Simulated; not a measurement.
## Thermal properties of CdO from its phonons

These are results of DFT PBE, scalar-relativistic, plane waves, PAW, not measurements. Cutoff 420 eV, 12×12×6 k-points (Γ-centred), Fermi-Dirac smearing of 0.15 eV. No spin polarisation. Phonons by linear response, acoustic sum rule imposed.

Relaxed structure:
```
Cd O
1.0
     3.31845    0.00000    0.00000
    -1.65923    2.87386    0.00000
     0.00000    0.00000    8.58006
Cd O
3 3
Direct
  0.66667 0.33333 0.83101
  0.66667 0.33333 0.16899
  0.33333 0.66667 0.50000
  0.00000 0.00000 0.66920
  0.33333 0.66667 0.00000
  0.00000 0.00000 0.33080
```

The cell was found from a structure generator's guess, not taken from experiment. In a metal, frequencies and elastic constants depend on the k mesh and the smearing, soft modes and shear constants most. Some empty bands missed the eigensolver's threshold. The q mesh is coarse, so values between its points are rough. A semilocal functional can close a gap that the real compound has.

Force constants from linear response on a 3×3×1 q mesh, interpolated to a fine mesh.

**Question.** Give the zero-point energy per atom.

**Answer.** 37.1 meV.

**Question.** How large are the vibrational entropy and heat capacity at 300 K?

**Answer.** S = 3.78 k_B and C_V = 2.73 k_B per atom, 91 % of the Dulong–Petit value.

**Question.** Tabulate them against temperature.

**Answer.**
```tsv
T (K)	F_vib (meV/atom)	S (k_B/atom)	C_V (k_B/atom)
100	32.9	1.26	1.68
200	15.5	2.72	2.47
300	-12.8	3.78	2.73
400	-49.0	4.58	2.84
500	-91.3	5.22	2.90
600	-138.7	5.76	2.93
700	-190.3	6.21	2.95
800	-245.5	6.60	2.96
900	-304.0	6.95	2.97
1000	-365.2	7.26	2.97
```

The PBE phonon run behind this took 16 min of wall time on 4 threads of Arm Neoverse V1, with a peak memory of 3.9 GiB. Command: `dft run input.yaml --threads 4 --pin off --max-ram 8192MiB --backend cpu --events-out ev --progress --plain --runs-dir out`. The host was shared, so the time is rough. The program was a development build.
